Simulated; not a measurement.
Energy, volume and coordination in Si2C

Level of theory: DFT PBE, scalar-relativistic, plane waves, PAW. All cells share a 420 eV cutoff and Γ-centred k meshes spaced at most about 0.3 Å⁻¹ (about 0.25 or finer for metals, 2π included). No spin polarisation.

Temperature and zero-point effects are left out. Rows are sorted by volume; energies count from the lowest form computed. Coordination counts C atoms around Si (those within 1.25 times the shortest such distance or 1.15 times the sum of covalent radii, 1.27 where that leaves under three; a plus sign parts nearer from farther groups; the shortest distance is added where it exceeds 1.18 times the sum of covalent radii; a slash parts the counts of unlike sites). The table shows 5 of 29 forms computed.

```csv
row,form,source,atoms,coordination,V (Å³/atom),gap on mesh (eV),ΔE (meV/atom)
1,"anti-CaCl2 type, Pnnm",invented,6,Si 2+1,11.7,0,?
2,"anti-rutile type, P4_2/mnm",invented,6,Si 3,12.3,0,862
3,P4/mmm,invented,6,Si 2,12.6,0,546
4,P-6m2,invented,6,Si 2/3/6 from 3.5 Å,13.0,0,0
5,Immm,invented,6,Si 1,20.1,1.05,216
```

The cell of row 1:

```cif
data_structure
_symmetry_space_group_name_H-M 'Pnnm'
_symmetry_Int_Tables_number 58
_cell_length_a 4.2737
_cell_length_b 5.7087
_cell_length_c 2.8828
_cell_angle_alpha 90.000
_cell_angle_beta 90.000
_cell_angle_gamma 90.000
_cell_volume 70.33
loop_
_atom_site_label
_atom_site_type_symbol
_atom_site_symmetry_multiplicity
_atom_site_Wyckoff_symbol
_atom_site_fract_x
_atom_site_fract_y
_atom_site_fract_z
_atom_site_occupancy
Si1 Si 4 g 0.27331 0.87240 0.50000 1
C1 C 2 a 0.50000 0.50000 0.50000 1
```

Q: How far above the lowest form does the open row lie?

A: 0.60 eV/atom, which puts it above row 3 and below row 2. Counting C atoms around Si, row 1 has Si 2+1 and the lowest form (row 4) has Si 2/3/6 from 3.5 Å. Row 1 holds Si–Si pairs (shortest 2.42 Å); the lowest form (row 4) holds Si–Si units of three or more atoms (shortest 2.38 Å).

An observed structure of this formula, if there is one, may be missing.

Kohn–Sham gaps at this level usually fall short of measured ones. Even the lowest of the cells shown lies +0.24 eV/atom against the elements. Cells relaxed within their symmetry can be saddle points. Some types were kept out of the candidates beforehand, so the set may lack a known form.

Row 1 gains much over the anti-rutile form but remains far above the lowest cell. With twice as many Si as C atoms, its Si 2+1 coordination means 4+2 Si around each carbon, against six in anti-rutile. Carbon has only four valence orbitals and cannot form six full two-centre bonds, so loosening two contacts while pairing silicon at 2.42 Å probably accounts for much of the gain. Carbon still sits on an inversion centre, however, which rules out the tetrahedral sp³ arrangement it adopts in SiC.

The lowest form instead leaves some silicon without any carbon neighbour and joins silicon into larger units, which suggests a tendency to separate into carbon-rich and silicon-rich regions. Density alone does not set the order: row 2 lies above the denser row 1, and the very open row 5 lies below all but row 4. Since SiC is the established stable compound of this system, decomposition into SiC and silicon should be favoured even more strongly than decomposition into the elements.
